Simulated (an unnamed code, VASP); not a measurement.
Two plane-wave programs on Si13Ni2 (an interface model)

```
Si Ni
1.0
     3.84030    0.00000    0.00000
    -1.92015    3.32579    0.00000
     0.00000    0.00000   40.40041
Si Ni
26 4
Direct
  0.33333 0.66667 0.00092
  0.66667 0.33333 0.02328
  0.66667 0.33333 0.08206
  0.00000 0.00000 0.10122
  0.00000 0.00000 0.15943
  0.33333 0.66667 0.17884
  0.33333 0.66667 0.23708
  0.66667 0.33333 0.25649
  0.66667 0.33333 0.31472
  0.00000 0.00000 0.33413
  0.00000 0.00000 0.39236
  0.33333 0.66667 0.41177
  0.33333 0.66667 0.47001
  0.66667 0.33333 0.48941
  0.66667 0.33333 0.54762
  0.00000 0.00000 0.56679
  0.00000 0.00000 0.62557
  0.33333 0.66667 0.64792
  0.00000 0.00000 0.69191
  0.66667 0.33333 0.72836
  0.33333 0.66667 0.76634
  0.00000 0.00000 0.80525
  0.66667 0.33333 0.84359
  0.33333 0.66667 0.88250
  0.00000 0.00000 0.92049
  0.66667 0.33333 0.95693
  0.33333 0.66667 0.70762
  0.66667 0.33333 0.78561
  0.00000 0.00000 0.86323
  0.33333 0.66667 0.94123
```

Alike in both runs: functional PBEsol; k mesh 8 × 8 × 1; occupations gaussian, width 0.05 eV; no spin polarisation.

The unnamed code relaxed the structure, and its values are those at the end. VASP's run is a single point on that final structure, the one shown.

```csv
,VASP,unnamed code
version,VASP 6.6.1,unnamed code
potentials or method,"VASP PAW PBE potentials, release 64 (Si, Ni)","scalar-relativistic, plane waves, PAW"
plane-wave cutoff (eV),520,420
valence electrons in the cell,144,176
```

```tsv
	VASP	unnamed code	unnamed code less VASP
gap on the k mesh at the Fermi level (eV)	none	none	-
pressure (GPa)	-0.8	-0.8	-0.09
rms of the force components (eV/Å)	0.005	0.004	-0.0012
```

A gap of «none» marks a metal or a gap that the smearing closes. With one functional, cell and mesh, what is left measures potentials, basis and numerics. The two sets of potentials don't hold the same shells in valence.

Caveats: the PAW data sets were made with another functional, which shifts forces and pressure a little (VASP). Spin polarisation is off, so any magnetic state and its effect on volume and gap are missing.

How long it took:

|  | unnamed code | VASP |
| --- | --- | --- |
| wall time | 67 s | not given |
| run on | 4 threads | 1 core |
| processor | AMD EPYC 7R43 (Zen 3) | Intel Xeon 6975P-C (Granite Rapids) |
| launch command | `dft run input.yaml --threads 4 --pin off --max-ram 11776MiB --backend cpu --events-out ev --progress --plain --runs-dir out` | `mpirun -np 1 vasp_std > vasp.out` |

Each run was timed once on a shared host, so it is rough. The unnamed code's time covers its whole relaxation, of 6 steps. The unnamed code was a development build. These times show the scale of the cost.
